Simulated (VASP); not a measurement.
Crystal: Ga2PN.

```
CELL_PARAMETERS angstrom
3.37431 0.00000 0.00000
0.00000 3.49492 0.00000
0.00000 0.00000 5.91549
ATOMIC_POSITIONS crystal
Ga 0.00000 0.50000 0.24526
Ga 0.00000 0.50000 0.75474
P 0.50000 0.50000 0.50000
N 0.00000 0.00000 0.00000
```

The cell was built by a generator and needn't be a form met in nature.

```yaml
Program: VASP 6.6.1
Task: relaxation of cell and atoms
Functional: PBE
Potentials_or_basis: VASP PAW PBE potentials, release 64 (Ga_d, P, N)
Cutoff: 520 eV
k_mesh: 5 × 4 × 3
Occupations: gaussian, width 0.15 eV
Spin: no spin polarisation
```

At the start: pressure -0.8 GPa; volume 17.44 Å³/atom.

Where does the relaxation end?

Over 12 steps the energy falls by 499.5 meV/atom and the volume is 16.03 Å³/atom (-8.1 %); space group Pmmm (No. 47, to 0.05 Å).

Step by step:
```csv
step,energy change (eV),largest force (eV/Å),pressure (GPa),volume (Å³)
1,0.0000,3.2063,-0.79,69.76
2,-1.8847,0.6682,-4.78,68.04
3,-1.8866,0.7627,-4.70,68.00
4,-1.9726,0.5844,1.11,63.10
5,-1.9818,0.6894,1.39,64.09
6,-1.9810,0.6926,-1.53,64.54
7,-1.9819,0.5995,0.83,64.24
8,-1.9817,0.6756,-0.19,64.36
9,-1.9919,0.4493,-2.07,63.98
10,-1.9979,0.0587,-0.57,64.13
11,-1.9978,0.0777,-0.74,64.11
12,-1.9979,0.0068,-0.39,64.12
```

Final structure:
```
Ga P N
1.0
     3.66164    0.00000    0.00000
     0.00000    2.96191    0.00000
     0.00000    0.00000    5.91173
Ga P N
2 1 1
Cartesian
  0.0000 1.4810 1.3322
  0.0000 1.4810 4.5795
  1.8308 1.4810 2.9559
  0.0000 0.0000 0.0000
```

Caveat: the k mesh is coarse (spacing up to 0.45 Å⁻¹), so the values aren't converged.

Time and hardware: the PBE cell relaxation behind this (4 atoms in its input) took 36 s of wall time on 2 MPI ranks of Intel Xeon Platinum 8375C (Ice Lake). The command was `mpirun -np 2 vasp_std > vasp.out`. The host was shared with other jobs.
